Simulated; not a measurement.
Structure: Y3AlN4 as one 8-atom ordering (Cm) on the wurtzite lattice (no longer in that coordination), at its r2SCAN minimum. The symmetry is Cm (No. 8, monoclinic); conventional cell a = 12.102 Å, b = 3.715 Å, c = 6.704 Å, β = 123.3°, 15.74 Å³ an atom. Al has 4 N at 1.89–2.14 Å; Y has 5 N at 2.21–2.44 Å; N has 1 Al at 1.99 Å and 4 Y at 2.25–2.66 Å; N has 1 Al at 1.89 Å and 3 Y at 2.25–2.44 Å; Y has 5 N at 2.19–2.66 Å; Y has 4 N at 2.19–2.35 Å; N has 4 Y at 2.19–2.21 Å; N has 2 Al at 2.14 Å and 3 Y at 2.35–2.64 Å.

```
Al Y N
1.0
     6.04970   -1.85731   -0.60197
     6.04970    1.85731   -0.60197
    -3.15487    0.00000    5.91583
Al Y N
1 3 4
Direct
  0.99143 0.99143 0.34502
  0.28732 0.28732 0.94234
  0.53177 0.53177 0.84347
  0.75701 0.75701 0.43566
  0.79437 0.79437 0.13790
  0.04629 0.04629 0.66942
  0.31601 0.31601 0.64513
  0.52579 0.52579 0.23106
```

The questions ask for values computed with a plane-wave code on this geometry. Simulation only: non-magnetic, and no claim that this is the phase found in nature.

Given (8×8×6 mesh): The r2SCAN gap is indirect, 2.21 eV (L₂ to Γ), below the direct gap of 2.25 eV at Γ.

Question: How does the gap change from r2SCAN to PBE (8×8×6)?

Answer: PBE gives an indirect gap of 1.81 eV, from L₂ to Γ; the least direct gap is 1.84 eV at Γ. The gap differs by -0.40 eV from r2SCAN's.

Question: Estimate the gap with PBE+SOC on 8×8×6.

Answer: With PBE+SOC the valence top lies at L₂ and the conduction bottom at Γ, 1.81 eV higher; the smallest vertical gap, at Γ, is 1.84 eV. Spin-orbit coupling itself accounts for 0.00 eV. The gap differs by -0.40 eV from r2SCAN's.

Question: How does the gap change from r2SCAN to HSE06 (4×4×4)?

Answer: With HSE06 the valence top lies at L₂ and the conduction bottom at Γ, 2.82 eV higher; the smallest vertical gap, at Γ, is 2.83 eV. Least and direct gap differ so little that the kind isn't settled. The gap differs by +0.61 eV from r2SCAN's.

Question: Estimate the gap with PBE0 on 4×4×4.

Answer: PBE0 gives a direct gap of 3.50 eV at Γ. The gap differs by +1.29 eV from r2SCAN's.

Question: What do these levels agree on?

Answer: r2SCAN covers 40 % of the step from PBE to HSE06. Spin-orbit coupling moves the least or the direct gap by up to 0.01 eV, so it can be left out where a tenth of an eV counts. Direct and least gap lie within 0.04 eV at some levels, so the kind of gap isn't settled.

Only the levels marked +SOC include spin-orbit coupling.

The meshes of the hybrids are coarse, so their gaps aren't converged to the digits shown.

Run times: 7 timed runs behind this (inputs of 8 atoms) needed 13 to 74 s of wall time each (median 46 s), on 2 threads of AMD EPYC 7R13 (Zen 3), plus one NVIDIA H100 GPU for 3 of the runs. For example: PBE band structure, 21 s on 2 threads; HSE06 single point, 44 s on one NVIDIA H100 GPU, with 2 threads; r2SCAN single point, 46 s on 2 threads; PBE0 single point, 53 s on one NVIDIA H100 GPU, with 2 threads; PBE relaxation, 73 s on 2 threads; r2SCAN relaxation, 74 s on 2 threads. Launch command of the longest: `dft run input.yaml --threads 2 --pin off --max-ram 20275MiB --backend cpu --events-out ev --progress --plain --runs-dir out`. Each time covers all that its run computed. The hosts were shared, and the program was a development build.
